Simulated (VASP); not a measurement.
**AlGaN2 in VASP: how settings move the PBE single point**

The PBE single point of AlGaN2 as one 4-atom ordering on the zincblende lattice, under -2.8 % biaxial strain in x and y, free along z is repeated with altered inputs. Which of them can be trusted? This is a trial cell built on a prototype, not taken from a measured structure, and it needn't be the compound's ground state.

Code: VASP 6.6.1. PAW datasets, plane waves. No spin polarisation and no zero-point or thermal motion; the cell was built from a prototype and may be hypothetical.

## (1) The cell

The cell comes from an earlier relaxation with r2SCAN in another program, then strained, with the atoms relaxed again.

The symmetry is R3m (No. 160, trigonal); conventional cell a = 3.049 Å, c = 15.532 Å, 10.42 Å³ an atom. Al has 4 N at 1.87–1.88 Å; Ga has 4 N at 1.90–1.95 Å; N has 3 Al at 1.87 Å and 1 Ga at 1.95 Å; N has 1 Al at 1.88 Å and 3 Ga at 1.90 Å.

Coordinates:

```xyz
4
Lattice="1.5243 0.8801 5.1772 -1.5243 0.8801 5.1772 0.0000 -1.7601 5.1772" Properties=species:S:1:pos:R:3 pbc="T T T"
Al    1.5243    0.8801    5.1683
Ga    0.0000    0.0000    7.7445
N     0.0000    0.0000    5.7976
N     0.0000    0.0000   13.6470
```

## (2) Reference

INCAR reads:

```
ENCUT = 520.000000
SIGMA = 0.020000
EDIFF = 1.00e-07
GGA = PE
PREC = Accurate
IBRION = -1
ISIF = 2
ISMEAR = -1
NBANDS = 21
NELM = 120
NSW = 0
LASPH = .TRUE.
LCHARG = .FALSE.
LWAVE = .FALSE.
LREAL = .FALSE.
```

KPOINTS reads:

```
KPOINTS created by Atomic Simulation Environment
0
Gamma
10 10 10
0 0 0
```

POSCAR reads:

```
Al Ga N
 1.0000000000000000
     1.5242979416219806    0.8800538269039762    5.1771743941028330
    -1.5242979416219806    0.8800538269039762    5.1771743941028330
     0.0000000000000000   -1.7601076538579523    5.1771743940943331
 Al  Ga  N
   1   1   2
Cartesian
  1.5242979416219804  0.8800538269040047  5.1682808413119128
  0.0000000000000000 -0.0000000000249316  7.7444796057490608
 -0.0000000000000000 -0.0000000000186638  5.7975515012622925
 -0.0000000000000000 -0.0000000000439337 13.6470280148045671
```

A file KPOINTS_OPT adds named points for the levels; it doesn't enter the self-consistent loop.

Potentials: the recommended PBE PAW datasets, 26 valence electrons.

Started as:

```console
> mpirun -np 1 vasp_std
```

## (3) Try 1

Edit INCAR of step 2 so:

```diff
@@ -8,4 +8,2 @@
 ISMEAR = -1
-NBANDS = 21
-NELM = 120
 NSW = 0
@@ -15 +13,3 @@
 LREAL = .FALSE.
+NBANDS = 53
+NELM = 60
```

KPOINTS is that of step 2.

POSCAR is that of step 2.

## (4) Try 2

Edit INCAR of step 2 so:

```diff
@@ -8,4 +8,2 @@
 ISMEAR = -1
-NBANDS = 21
-NELM = 120
 NSW = 0
@@ -15 +13,4 @@
 LREAL = .FALSE.
+NBANDS = 14
+NELECT = 26.02
+NELM = 62
```

KPOINTS is that of step 2.

POSCAR is that of step 2.

What does the calculation give? Wanted: for each run, changed; ending; energy change; pressure; electronic steps; usable.

**Answer**, as computed:

| run | changed | ending | energy change (meV/atom) | pressure (GPa) | gap on the mesh (eV; negative: overlap) | electronic steps | time | usable |
| --- | --- | --- | --- | --- | --- | --- | --- | --- |
| ref. | – | converged | 0 | 15.4 | 2.85 | 15 | 5.6 min | yes |
| 1 | NBANDS = 53, NELM = 60 | converged | 0.0 | 15.4 | 2.85 | 14 | 12 min | yes |
| 2 | NBANDS = 14, NELECT = 26.02, NELM = 62 | converged | – | 16.5 | – | 16 | 3.9 min | no |

**Reading.** Of 2 altered inputs, 1 ended normally on a faulty or unsound input, 1 gave usable results.

Time and hardware: 3 timed runs behind this (inputs of 4 atoms) took 3.9 to 12 min of wall time each, on one MPI rank of Intel Xeon Platinum 8488C. Of these: PBE single point, 5.6 min. The hosts were shared with other jobs.
